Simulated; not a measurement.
The calculation used an electronic-structure code, DFT PBE, scalar-relativistic, plane waves, PAW. All cells share a 420 eV cutoff and Γ-centred k meshes spaced about 0.3 Å⁻¹ or finer (0.25 for metals, 2π included). These runs have no spin polarisation.

Temperature and zero-point effects are left out.

Compare these two cells of HfTe5Mo, each relaxed at this level.

A.

```cif
data_structure
_symmetry_space_group_name_H-M 'P3m1'
_symmetry_Int_Tables_number 156
_cell_length_a 3.6291
_cell_length_b 3.6291
_cell_length_c 17.9701
_cell_angle_alpha 90.000
_cell_angle_beta 90.000
_cell_angle_gamma 120.000
_cell_volume 204.97
loop_
_atom_site_label
_atom_site_type_symbol
_atom_site_symmetry_multiplicity
_atom_site_Wyckoff_symbol
_atom_site_fract_x
_atom_site_fract_y
_atom_site_fract_z
_atom_site_occupancy
Hf1 Hf 1 a 0.00000 0.00000 0.98993 1
Te1 Te 1 b 0.33333 0.66667 0.09937 1
Te2 Te 1 c 0.66667 0.33333 0.88216 1
Te3 Te 1 a 0.00000 0.00000 0.31363 1
Te4 Te 1 a 0.00000 0.00000 0.51189 1
Te5 Te 1 b 0.33333 0.66667 0.71043 1
Mo1 Mo 1 b 0.33333 0.66667 0.41258 1
```

B.

```cif
data_structure
_symmetry_space_group_name_H-M 'P2_1/m'
_symmetry_Int_Tables_number 11
_cell_length_a 6.0793
_cell_length_b 3.7206
_cell_length_c 18.6651
_cell_angle_alpha 90.000
_cell_angle_beta 94.453
_cell_angle_gamma 90.000
_cell_volume 420.91
loop_
_atom_site_label
_atom_site_type_symbol
_atom_site_symmetry_multiplicity
_atom_site_Wyckoff_symbol
_atom_site_fract_x
_atom_site_fract_y
_atom_site_fract_z
_atom_site_occupancy
Hf1 Hf 2 e 0.27216 0.25000 0.59168 1
Te1 Te 2 e 0.88654 0.25000 0.88934 1
Te2 Te 2 e 0.59984 0.25000 0.07801 1
Te3 Te 2 e 0.53499 0.75000 0.68602 1
Te4 Te 2 e 0.05293 0.75000 0.68529 1
Te5 Te 2 e 0.24283 0.75000 0.47005 1
Mo1 Mo 2 e 0.17888 0.25000 0.00679 1
```

**Question.** Which form is favoured at zero pressure, and by what margin per atom?

**Answer.** B is lower, by 127 meV/atom. A has space group P3m1 (No. 156), 29.3 Å³/atom and no gap on its mesh; B has space group P2_1/m (No. 11), 30.1 Å³/atom and no gap. Counting Te atoms around Hf and Mo (those within 1.25 times the shortest such distance or 1.15 times the sum of covalent radii; a plus sign parts nearer from farther groups), A has Hf 6, Mo 6 and B has Hf 6+2, Mo 6. B holds Te–Te pairs (shortest 2.93 Å); in A the shortest Te–Te distance is 3.56 Å. In A, around Hf lie 6 Te at 2.85–2.87 Å and 6 Hf at 3.63 Å; around Te on its first site lie 3 Hf at 2.87 Å; Mo has 6 Te at 2.75 Å; 4 more sites not described. In B, Hf is surrounded by 6 Te at 2.93–2.95 Å, 2 Te at 3.25 Å and 2 Hf at 3.72 Å; Te on its first site has 3 Mo at 2.71–2.74 Å; Mo has 6 Te at 2.71–2.85 Å and 2 Mo at 2.86 Å; 4 more sites not described. Both come from trial cells of a structure search.

No dispersion correction is applied, so the spacing and binding between layers, chains or molecules are poorly described (P3m1, P2_1/m), and this can change margins and order among such cells. These runs have no spin–orbit coupling, which can matter for Hf and Te. Trial moments fell under 0.15 μB along the way in P3m1; another start might hold them. Cells relaxed within their symmetry can be saddle points.

Wall-clock times, where recorded: PBE single point (7 atoms), 35 s on one thread; PBE cell relaxation (2 runs, 7 to 14 atoms), 83 s to 7 min each on 1 to 4 threads. They ran on Intel Xeon Platinum 8259CL (Skylake/Cascade Lake). Launch command of the longest: `dft run input.yaml --threads 1 --pin off --max-ram 2560MiB --backend cpu --events-out ev --progress --plain --runs-dir out`. This isn't a like-for-like benchmark. The hosts were shared, so the times are rough. The program was a development build.
